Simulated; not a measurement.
Theory: DFT PBE, scalar-relativistic, plane waves, PAW. Settings: cutoff 420 eV, Γ-centred meshes spaced at most about 0.3 Å⁻¹, and about 0.25 Å⁻¹ or finer for metals (2π included), Gaussian smearing. No spin polarisation.

These are static total energies at zero pressure.

Two relaxed structures of Al₂Cl:

A. Space group P4/mmm (No. 123), tetragonal, a = 3.821 Å, c = 4.970 Å. Al has 4 Al at 2.70 Å and 4 Cl at 3.13 Å; Cl has 8 Al at 3.13 Å and 4 Cl at 3.82 Å (long contacts).

B. Space group P4_2/nmc (No. 137), tetragonal, a = 3.519 Å, c = 10.496 Å. Around Al lie 2 Cl at 2.71 Å and 4 Al at 2.73 Å; around Cl lie 4 Al at 2.71 Å.

Task: Which form is favoured at zero pressure, and by what margin per atom?

Result: B is lower, by 133 meV/atom. A has space group P4/mmm (No. 123), 24.2 Å³/atom and no gap on its mesh; B has space group P4_2/nmc (No. 137), 21.7 Å³/atom and no gap. Counting Cl atoms around Al (those within 1.25 times the shortest such distance or 1.15 times the sum of covalent radii; the shortest distance is added where it is long for a bond), A has Al 4 from 3.1 Å and B has Al 2 from 2.7 Å. The denser one is the lower, and pressure would at first widen the difference. Both come from invented guesses. The lowest form computed isn't among them: it has space group P4/nmm (No. 129), 20.1 Å³/atom and lies 125 meV/atom below the best shown.

Weakly bound directions are ill-defined at this level, which has no dispersion term (P4/mmm), and this can change margins and order among such cells. In P4/mmm an odd number of electrons in the primitive cell allows no gap without spin; a larger cell or a magnetic state could open one. Cells relaxed within their symmetry can be saddle points. Some types were kept out of the candidates beforehand, so the set may lack a known form.
